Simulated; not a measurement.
## Quadrupolar parameters in Si3Mo5 under strain

The cell is an entry of the Crystallography Open Database (COD), relaxed with PBE at fixed cell and then changed (z stretched by 2 %, ions relaxed).

```
Si Mo
1.0
    -4.81000    4.81000    2.49900
     4.81000   -4.81000    2.49900
     4.81000    4.81000   -2.49900
Si Mo
6 10
Direct
  0.75000 0.75000 0.00000
  0.25000 0.25000 0.00000
  0.16713 0.66713 0.83426
  0.66713 0.83287 0.50000
  0.83287 0.33287 0.16574
  0.33287 0.16713 0.50000
  0.25000 0.75000 0.50000
  0.75000 0.25000 0.50000
  0.72385 0.57612 0.29997
  0.57612 0.27615 0.85228
  0.27615 0.42388 0.70003
  0.42388 0.72385 0.14772
  0.77615 0.07612 0.85228
  0.92388 0.77615 0.70003
  0.22385 0.92388 0.14772
  0.07612 0.22385 0.29997
```

Atoms are numbered from 1 in the order listed; like atoms form one site, named after its first atom.

The numbers come from a DFT calculation (PBE, plane waves and PAW, scalar-relativistic, 420 eV cutoff, Γ-centred 8×8×8 k-points, Fermi–Dirac smearing 0.05 eV).

V_zz is the principal component of the electric field gradient with the largest magnitude, η = (V_xx − V_yy)/V_zz and C_Q = eQV_zz/h. ν_Q = 3|C_Q|/[2I(2I − 1)].

97Mo: I = 5/2, Q = 255.0 mb. Quadrupole moments are those of Pyykkö's year-2017 table.

```csv
site,atoms (order as listed),first shell,C_Q (MHz),η,ν_Q (MHz)
Mo7,"7, 8","10 Mo at 2.50–3.03 Å, 4 Si at 2.59 Å",0.967,0.00,0.145
Mo9,"9, 10, 11, 12, 13, 14, …","6 Si at 2.53–2.85 Å, 9 Mo at 2.72–3.22 Å",35.9,0.58,5.39
```

An axis of threefold or higher order runs through Mo7, so V_zz lies along it and η is zero.

Si has no stable isotope with a ground-state quadrupole moment in the table, so these sites are left out.

With no gap above 0.1 eV, as in a metal, the gradients can converge slowly in k. Without spin–orbit coupling (the program notes it for Mo) the gradients can shift by some per cent, and by up to a factor of two, as the program warns.

The relaxation (3 steps) took 43 s of wall time (2.6 min of CPU time) and 1.6 GiB at its peak, on 4 threads of Intel Xeon Platinum 8375C CPU @ 2.90GHz (Ice Lake) (x86_64; 16 cores open to the job, memory cap 8.0 GiB, no GPU), a shared host with a load of 0.3 a core.
